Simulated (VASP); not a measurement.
Set up this calculation in VASP 6.6.1, as the native input.

```
Task                   : relaxation of the atoms
Functional             : LDA
Potentials or basis    : VASP PAW LDA potentials, release 64 (F, Ca_sv)
Cutoff                 : 520 eV
k mesh                 : 8 × 8 × 1
Occupations            : gaussian, width 0.03 eV
Spin                   : no spin polarisation
Dipole correction      : yes
Further INCAR settings : ALGO = Fast; EDIFF = 1e-07; IBRION = 2; EDIFFG = -0.01; NSW = 90
```

The structure of CaF2 lies in POSCAR:

```
CaF2
1.0
    3.7711419300      0.0000000000      0.0000000000
   -1.8855709700      3.2659046700      0.0000000000
    0.0000000000      0.0000000000     27.8560865500
F Ca
10 5
Direct
    0.0000000000      0.0000000000      0.2512915800
    0.3333330000      0.6666670000      0.3065593300
    0.6666670000      0.3333330000      0.3618306200
    0.0000000000      0.0000000000      0.4170983700
    0.3333330000      0.6666670000      0.4723661200
    0.6666670000      0.3333330000      0.5276338800
    0.0000000000      0.0000000000      0.5829016300
    0.3333330000      0.6666670000      0.6381729100
    0.6666670000      0.3333330000      0.6934406700
    0.0000000000      0.0000000000      0.7487084200
    0.6666670000      0.3333330000      0.2789254600
    0.3333330000      0.6666670000      0.3894644900
    0.0000000000      0.0000000000      0.5000000000
    0.6666670000      0.3333330000      0.6105390400
    0.3333330000      0.6666670000      0.7210745400
```

The cell was built by a generator and needn't be a form met in nature.

One way to write it, as run:

INCAR

```
PREC = Accurate
ENCUT = 520
EDIFF = 1E-7
ISMEAR = 0
SIGMA = 0.03
LREAL = False
LASPH = True
NELM = 120
ALGO = Fast
ISIF = 2
LWAVE = False
LCHARG = False
LDIPOL = True
IDIPOL = 3
DIPOL = 0.5 0.5 0.500
IBRION = 2
NSW = 90
EDIFFG = -0.01
KPAR = 4
```

KPOINTS

```
Automatic mesh
0
Gamma
  8 8 1
```

Potentials or basis: VASP PAW LDA potentials, release 64 (F, Ca_sv).

The run is started by

```bash
$ cat potpaw_LDA.64/F/POTCAR potpaw_LDA.64/Ca_sv/POTCAR > POTCAR
$ mpirun -np 4 vasp_std > vasp.out
```

Results of the run:

| Item | Value |
| --- | --- |
| Energy gained by relaxing | 0.2 meV/atom |
| Ionic steps | 10 |
| Largest force after relaxing | 0.009 eV/Å |
| Band gap on the k mesh | 6.94 eV, indirect (least direct gap 7.14 eV) |

It took 13 min on 4 MPI ranks on Intel(R) Xeon(R) Platinum 8488C (Sapphire Rapids), with other jobs on the host, peak memory 0.43 GiB a rank.
